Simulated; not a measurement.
# SrBi2O6: the cost of one run

Program: an electronic-structure code. Level of theory: DFT PBE, plane waves, PAW, scalar-relativistic, no spin polarisation. These are calculated values, not measurements.

## 1. The system as given

The cell holds 9 atoms (Bi2O6Sr): a = 5.477 Å, b = 5.431 Å, c = 5.301 Å, α = 90.49°, β = 90.29°, γ = 59.88°.

Structure file:

```
Sr Bi O
1.0
     2.74515    4.73925   -0.01381
    -2.69947    4.71287   -0.02355
     0.00939   -0.02079    5.30143
Sr Bi O
1 2 6
Direct
  0.99648 0.01562 0.96475
  0.32143 0.35005 0.52626
  0.66142 0.64749 0.48367
  0.62429 0.36149 0.27195
  0.99278 0.62543 0.29056
  0.37674 0.99318 0.26025
  0.00213 0.40099 0.74210
  0.37761 0.59980 0.70801
  0.62421 0.02129 0.73826
```

## 2. The run

File input.yaml:

```yaml
crystal:
  lattice:
    - [2.745151, 4.739246, -0.01381]
    - [-2.69947, 4.712872, -0.023549]
    - [0.009387, -0.020789, 5.301428]
  atoms:
    - { symbol: Sr, position: [0.996478, 0.015624, 0.96475] }
    - { symbol: Bi, position: [0.32143, 0.350054, 0.526263] }
    - { symbol: Bi, position: [0.661419, 0.647493, 0.483668] }
    - { symbol: O, position: [0.624287, 0.361494, 0.271948] }
    - { symbol: O, position: [0.992776, 0.625433, 0.290561] }
    - { symbol: O, position: [0.376742, 0.993177, 0.260253] }
    - { symbol: O, position: [0.002125, 0.40099, 0.7421] }
    - { symbol: O, position: [0.377608, 0.599798, 0.708011] }
    - { symbol: O, position: [0.624209, 0.021288, 0.738261] }
kpoints:
  mp_grid: { grid: [3, 3, 3] }
magnetization:
  spin_polarized: false
scf:
  occupations: { method: cold, width: 0.15 }
hamiltonian:
  pseudopotentials: { kind: paw }
  xc: pbe
basis:
  ecutwfc: 420
md:
  timestep: 1.0
  n_steps: 20
  ensemble: nve
  temperature: 2000.0
  initial_velocities: maxwell_boltzmann
  seed: 553595
```

Started as:

```bash
dft run input.yaml --threads 2 --pin off --max-ram 2560MiB --backend cpu --events-out ev --progress --plain --runs-dir out
```

Q: Estimate wall time and peak memory on 2 threads of Arm Neoverse V1, shared host.

About 99 s, with a peak of 0.44 GiB.
